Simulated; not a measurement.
**Calculated ¹⁹³Ir nuclear quadrupole resonance for IrO2 at a changed volume**

Cell: a structure deposited in the COD, relaxed with PBE at fixed cell and then changed (volume scaled by 1.04, ions relaxed).

Space group P4_2/mnm (No. 136); a = 4.5582, c = 3.1874 Å.

| site | Wyckoff | site symmetry | x | y | z |
| --- | --- | --- | --- | --- | --- |
| Ir | 2a | m.mm | 0.0000 | 0.0000 | 0.0000 |
| O | 4f | m.2m | 0.3082 | 0.3082 | 0.0000 |

One atom of each set is listed.

All values are calculated (DFT, PBE, plane waves and PAW, scalar-relativistic, collinear spin, 420 eV cutoff, Γ-centred 10×10×15 k-points, Fermi–Dirac smearing 0.05 eV), not measured. Start moments as typed (μB): 1 on each Ir, none on the rest.

¹⁹³Ir: I = 3/2, Q = 751.0 mb (year-2017 value). Static lattice, zero field.

Problem. Predict the zero-field ¹⁹³Ir lines of each site.

Solution. For I = 3/2 there is one line, ν = (|C_Q|/2)(1 + η²/3)^½.

| site | atoms | V_zz (10²¹ V/m²) | C_Q (MHz) | η | line frequencies (MHz) |
| --- | --- | --- | --- | --- | --- |
| Ir | 2 | -12.24 | -222 | 0.33 | 113.1 |

Problem. And for ¹⁹¹Ir (I = 3/2, Q = 816.0 mb) on Ir?

Solution. C_Q scales with Q to -242 MHz, with lines at 122.9 MHz.

With no gap above 0.1 eV, as in a metal, the gradients can converge slowly in k. Spin–orbit coupling is left out, which by the program's warning shifts gradients at and beside heavy atoms such as Ir by some per cent, and by up to a factor of two. Semilocal functionals can leave a metal where correlation in the d or f shell opens a gap in the real compound, and that would change the values at and beside Ir. The start moments die out, and the run ends without spin.

Time and hardware: the run behind this (6 atoms in its input) took 46 s of wall time on one thread of Intel Xeon 6975P-C (Granite Rapids), with a peak memory of 0.99 GiB. The command was `dft run input.yaml --threads 1 --pin off --max-ram 3072MiB --backend cpu --events-out ev --progress --plain --runs-dir out`. The host was shared, and the program was a development build.
